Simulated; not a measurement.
# ScAlN2: a single-point run

Aim: a sound single-point run of ScAlN2. The structure is shown as the input types it. The cell is built on a prototype (ordering on rocksalt) and needn't be the phase found in nature.

Computed with an electronic-structure code (density functional or hybrid calculation with the settings of its input, plane waves, unless a step's input says otherwise).

### Step 1. The starting structure

Symmetry: P4/mmm, No. 123, tetragonal system. The conventional cell has a = 3.045 Å, b = 3.045 Å, c = 4.319 Å, α = 90.00°, β = 90.00°, γ = 90.00°. Sc (site symmetry 4/mmm) is surrounded by 6 N at 2.15 to 2.16 Å. N (site symmetry 4/mmm) is surrounded by 4 Al at 2.15 Å and 2 Sc at 2.16 Å. Al (site symmetry 4/mmm) is surrounded by 6 N at 2.15 to 2.16 Å. Around N (site symmetry 4/mmm) lie 4 Sc at 2.15 Å and 2 Al at 2.16 Å.

Structure file:

```xyz
4
Lattice="3.0446 0.0000 0.0000 0.0000 3.0446 0.0000 0.0000 0.0000 4.3190" Properties=species:S:1:pos:R:3 pbc="T T T"
Sc    0.0000    0.0000    0.0000
N     0.0000    0.0000    2.1595
Al    1.5223    1.5223    2.1595
N     1.5223    1.5223    0.0000
```

### Step 2. The run

input.yaml

```yaml
crystal:
  lattice:
    - [3.0446085432, 0.0, 0.0]
    - [0.0, 3.0446085432, 0.0]
    - [0.0, 0.0, 4.3189807854]
  atoms:
    - { symbol: Sc, position: [0.0, 0.0, 0.0] }
    - { symbol: "N", position: [0.0, 0.0, 0.5] }
    - { symbol: Al, position: [0.5, 0.5, 0.5] }
    - { symbol: "N", position: [0.5, 0.5, 0.0] }
kpoints:
  mp_grid: { grid: [6, 6, 4] }
hamiltonian:
  xc: pbesol
scf:
  occupations: { method: gaussian, width: 1.5 }
  n_extra_bands: 5
output:
  forces: true
  stress: true
  eigenvalues: true
```

Command:

```
dft run input.yaml --threads 4 --pin off --max-ram 3686MiB --backend cpu --events-out ev --progress --plain --runs-dir out
```

Q: Will this input give a usable result? If not, why, and what should change?

The run converged and reported no error. That alone doesn't make the input a sound one.

The suspect setting: scf.occupations.width is 1.5. A smearing of this width stands for electrons at many thousands of kelvin; it empties bonding states and fills antibonding ones.

To check: set scf.occupations.width to 0.05.

Run times: of two timed runs behind this (inputs of 4 atoms), the shorter took 0.63 s of wall time and the longer 0.69 s, on 4 threads of Intel Xeon Platinum 8259CL (Skylake/Cascade Lake). The hosts were shared with other jobs. The program was a development build.
